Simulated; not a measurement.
These are results of an electronic-structure code, DFT PBE, scalar-relativistic, plane waves, PAW, not measurements. All cells share a 420 eV cutoff and Γ-centred k meshes spaced about 0.3 Å⁻¹ or finer (0.25 for metals, 2π included). Collinear spin in cells that started with moments and kept them past the coarse steps, no spin elsewhere.

All energies are static (0 K, no zero-point motion). All come from trial cells, and lower structures may exist.

Question: These unrelaxed guesses for Be₃NiS₄ are each relaxed within their symmetry. Order them by the energy at which they end, lowest first.
A.

Space group Pm-3m (No. 221). a = 4.765 Å, b = 4.765 Å, c = 4.765 Å, α = 90.00°, β = 90.00°, γ = 90.00°
```json
{"atom": "Be", "site": "3c", "symmetry": "4/mm.m", "x": "0.5000", "y": "0.0000", "z": "0.5000"}
{"atom": "Ni", "site": "1a", "symmetry": "m-3m", "x": "0.0000", "y": "0.0000", "z": "0.0000"}
{"atom": "S", "site": "1b", "symmetry": "m-3m", "x": "0.5000", "y": "0.5000", "z": "0.5000"}
{"atom": "S", "site": "3d", "symmetry": "4/mm.m", "x": "0.5000", "y": "0.0000", "z": "0.0000"}
```

B.

Space group P-43m (No. 215). a = 5.309 Å, b = 5.309 Å, c = 5.309 Å, α = 90.00°, β = 90.00°, γ = 90.00°
```json
{"atom": "Be", "site": "3c", "symmetry": "-42.m", "x": "0.5000", "y": "0.5000", "z": "0.0000"}
{"atom": "Ni", "site": "1a", "symmetry": "-43m", "x": "0.0000", "y": "0.0000", "z": "0.0000"}
{"atom": "S", "site": "4e", "symmetry": ".3m", "x": "0.2607", "y": "0.2607", "z": "0.2607"}
```

C.

Space group P-43m (No. 215). a = 5.155 Å, b = 5.155 Å, c = 5.155 Å, α = 90.00°, β = 90.00°, γ = 90.00°
```
atom  site  symmetry       x       y       z
  Be    3d     -42.m  0.5000  0.0000  0.0000
  Ni    1a      -43m  0.0000  0.0000  0.0000
   S    4e       .3m  0.2501  0.2501  0.2501
```

Answer: B (ends in P-43m, 0 meV/atom), C (ends in P-43m, 167 meV/atom), A (ends in Pm-3m, 0.34 eV/atom).

No Hubbard U is applied to the 3d shell of Ni. Another magnetic order may lie lower. Cells relaxed within their symmetry can be saddle points. Some candidate types were left out of the draw beforehand, so a known form may be missing.

Time and hardware: 6 of the runs behind this (PBE cell relaxation; inputs of 8 atoms) took 5.8 to 46 s of wall time each (median 23 s), on one thread of Intel Xeon 6975P-C (Granite Rapids). Launch command: `dft run input.yaml --threads 1 --pin off --max-ram 2560MiB --backend cpu --events-out ev --progress --plain --runs-dir out`. The hosts were shared with other jobs. The program was a development build.
